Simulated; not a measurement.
Input

```yaml
crystal:
  lattice:
    - [2.541542584, 0.0, 0.0]
    - [0.0, 2.541542584, 0.0]
    - [0.0, 0.0, 3.5905696]
  atoms:
    - { symbol: Ni, position: [0.0, 0.0, 0.0], spin: 0.691 }
    - { symbol: Ni, position: [0.5, 0.5, 0.5], spin: 0.691 }
hamiltonian:
  xc: rpbe
  pseudopotentials:
    kind: paw
    paw:
      Ni: "pseudopotentials/Ni.paw"
basis:
  ecutwfc: 420
  fft_grid_basis: typed
kpoints:
  mp_grid: { grid: [20, 20, 15], shift: [0, 0, 0] }
magnetization:
  spin_polarized: true
scf:
  occupations: { method: fermi_dirac, width: 0.05 }
output:
  stress: true
```

Terminal output

```
Engine: dft, x86_64-unknown-linux-gnu
Pseudopotentials: kind: paw
Pseudopotential: Ni, paw, valence charge 18, recommended cutoff 420 eV (normal) 
Functional definition: RPBE
  parameter kappa = 0.804
  parameter beta = 0.06672455060314922
  exchange = rpbe_x(kappa = kappa, mu = beta*pi^2/3)
  correlation = pbe_c(beta = beta)
Crystal: 2 atoms, lattice volume = 23.193 Å³
Basis set: ecut = 420 eV, 479 PW (Γ)
Bands: 23, of which v1, the nominal top of the filled ones, is band 18 counted from 1 (17 counted from 0)
Symmetry: 32 space group operations
Space group: I4/mmm (ITA 139), of the structure as read, at distance tolerance 2.9e-5 Å
Magnetic group: BNS 139.531 (UNI 1191), of the structure as read, at distance tolerance 2.9e-5 Å
k-points: 528 of 6000
Non-local potential: Ni, projectors of the file, l = 0: 3, l = 1: 2, l = 2: 3, l = 3: 1
PAW form: soft (Blöchl's): semilocal exchange-correlation on the pseudo side does not see the compensation charge
PAW frozen core: Ni, regenerated for the run's functional, and the local potential with it (the file was generated under x = pbe(κ = 0.804, μ = 0.2195149727645171), c = pbe(β = 0.06672455060314922))
PAW one-centre angular grid: Ni, 590 points (default); XC on 64 Gauss nodes
Initial density: superposition of atomic densities (chi_scale 0.1, normalization cell)
Starting moments: Σ|m| = 1.382 μB on 2 of 2 sites
Initial wavefunctions: pseudopotential atomic-orbital guess
Functional: x = rpbe, c = pbe(β = 0.06672455060314922)
iter 1 solved again at ethr=1.46e-3 eV; its pass at ethr=3.10e-3 eV (dr2=5.26e-1 eV) is discarded
SCF iter   1: F=—  HF=-11687.904699 eV  |F-HF|=—  |Δ(HF+E_count)|=         —  Δρ=7.46e-2 (↑2.06e-2 ↓7.46e-2)  dr2=5.26e-1  dr2_m=4.45e-1  M=1.710 μB ∫|m|=1.823 μB  β_m=0.30  ethr=1.46e-3  ⟨swp⟩=1.0  Hψ=122453  notcnv=0
Mixer restart at iter 1: flushing history
SCF iter   2: F=—  HF=-11688.001312 eV  |F-HF|=—  |Δ(HF+E_count)|=   9.66e-2  Δρ=3.48e-2 (↑3.48e-2 ↓2.07e-2)  dr2=3.75e-2  dr2_m=1.37e-1  M=1.592 μB ∫|m|=1.730 μB  β_m=0.36  ethr=1.46e-3  ⟨swp⟩=2.2  Hψ=37366  notcnv=0
SCF iter   3: F=—  HF=-11688.647061 eV  |F-HF|=—  |Δ(HF+E_count)|=   6.46e-1  Δρ=2.14e-2 (↑2.14e-2 ↓9.00e-3)  dr2=3.58e-2  dr2_m=3.35e-2  M=1.523 μB ∫|m|=1.683 μB  β_m=0.61  ethr=1.04e-4  ⟨swp⟩=2.7  Hψ=50815  notcnv=0  defer=13
SCF iter   4: F=—  HF=-11689.375598 eV  |F-HF|=—  |Δ(HF+E_count)|=   7.29e-1  Δρ=1.93e-2 (↑9.12e-3 ↓1.93e-2)  dr2=1.09e-1  dr2_m=7.56e-3  M=1.374 μB ∫|m|=1.577 μB  β_m=0.80  ethr=9.95e-5  ⟨swp⟩=2.8  Hψ=47200  notcnv=0  defer=27
SCF iter   5: F=—  HF=-11689.472091 eV  |F-HF|=—  |Δ(HF+E_count)|=   9.65e-2  Δρ=1.47e-3 (↑1.28e-3 ↓1.47e-3)  dr2=1.12e-3  dr2_m=2.35e-5  M=1.326 μB ∫|m|=1.542 μB  β_m=0.90  ethr=9.95e-5  ⟨swp⟩=2.4  Hψ=46180  notcnv=0  defer=160
SCF iter   6: F=—  HF=-11689.474595 eV  |F-HF|=—  |Δ(HF+E_count)|=   2.50e-3  Δρ=2.54e-4 (↑2.54e-4 ↓2.10e-4)  dr2=3.39e-6  dr2_m=9.62e-6  M=1.320 μB ∫|m|=1.540 μB  β_m=0.95  ethr=3.10e-6  ⟨swp⟩=2.3  Hψ=44594  notcnv=0  defer=160
SCF iter   7: F=—  HF=-11689.474663 eV  |F-HF|=—  |Δ(HF+E_count)|=   6.82e-5  Δρ=4.53e-4 (↑1.61e-4 ↓4.53e-4)  dr2=5.13e-5  dr2_m=5.46e-6  M=1.319 μB ∫|m|=1.539 μB  β_m=0.95  ethr=9.42e-9  ⟨swp⟩=2.0  Hψ=43536  notcnv=0  defer=160
SCF iter   8: F=—  HF=-11689.474668 eV  |F-HF|=—  |Δ(HF+E_count)|=   5.26e-6  Δρ=2.80e-5 (↑1.25e-5 ↓2.80e-5)  dr2=2.22e-7  dr2_m=1.51e-8  M=1.318 μB ∫|m|=1.539 μB  β_m=0.98  ethr=9.42e-9  ⟨swp⟩=2.0  Hψ=44074  notcnv=0  defer=160
SCF iter   9: F=—  HF=-11689.474668 eV  |F-HF|=—  |Δ(HF+E_count)|=   3.92e-8  Δρ=6.63e-6 (↑2.15e-6 ↓6.63e-6)  dr2=1.02e-8  dr2_m=1.24e-9  M=1.318 μB ∫|m|=1.539 μB  β_m=0.99  ethr=6.16e-10  ⟨swp⟩=2.0  Hψ=32966  notcnv=0  defer=160
SCF iter  10: F=-11689.474668 eV  HF=-11689.474668 eV  |F-HF|=1.70e-9  |Δ(HF+E_count)|=   1.13e-9  Δρ=2.81e-6 (↑1.15e-6 ↓2.81e-6)  dr2=2.18e-9  dr2_m=1.69e-10  M=1.318 μB ∫|m|=1.539 μB  ethr=2.84e-11  ⟨swp⟩=2.1  Hψ=76588  notcnv=0
SCF 1 converged in 10 iterations: F = -11689.474668 eV  dr2 = 2.18e-9
SCF converged after 10 iterations
Magnetization: 1.3182 μB (18.6591 up, 17.3409 down)
Absolute magnetization: 1.5403 μB (∫|ρ↑−ρ↓|, with the PAW one-centre terms)
Spin contamination: 0.0190 ħ² per cell (⟨S²⟩ above its minimum at these occupations)
Per-site moments (μB) at R_I (Å): [(0.7048574800755225, 1.0478447461747318), (0.7048574800755221, 1.0478447461747318)]
Free energy (F): -11689.474668 eV
Harris-Foulkes:  -11689.474668 eV  (|F-HF|=1.70e-9)
Internal energy: -11689.445050 eV  (E = F + TS)
E sigma→0 (E₀):  -11689.459859 eV
Entropy (-TS):   -0.029619 eV (-14.809 meV/atom)
Fermi energy:    16.931583 eV
--- Per-component energies (eV) ---
  E_band       = -610.987414
  E_kinetic    = 561.292519
  E_local      = -7084.468379  (includes V_loc(G=0)·N_el)
  E_nonlocal   = 1272.383476
  E_hartree    = 2954.361336
  E_xc         = -168.336858
  E_vxc        = -216.705339  (∫ρ·V_xc dr)
  E_paw        = -3271.253792  (= ΣΔE_a)
  E_vpaw       = -1052.208234  (= ΣTr[D̂ρ^β])
  E_aug_tail   = 0.000997  (compensation charges beyond the density's cutoff)
  E_ewald      = -5953.335657
  E_core_change = -0.088691  (= ΣΔE_core)
  E_smearing   = -0.029619  (= −TS)
  E_closure    = -0.000000  (closes the sum)
  Σ components = -11689.474668   (vs F -11689.474668, Δ=0.00e0)
--- Stress (GPa, compression-positive) ---
       -5.628292       0.000000       0.000000
       -0.000000      -5.628292       0.000000
        0.000000       0.000000      -5.466594
  P = ⅓ Tr σ = -5.5744 GPa (-55.744 kbar)
```

Time and hardware: the RPBE equation of state behind this (2 atoms in its input) needed 75 s of wall time on one thread (processor not recorded). The program was a development build.
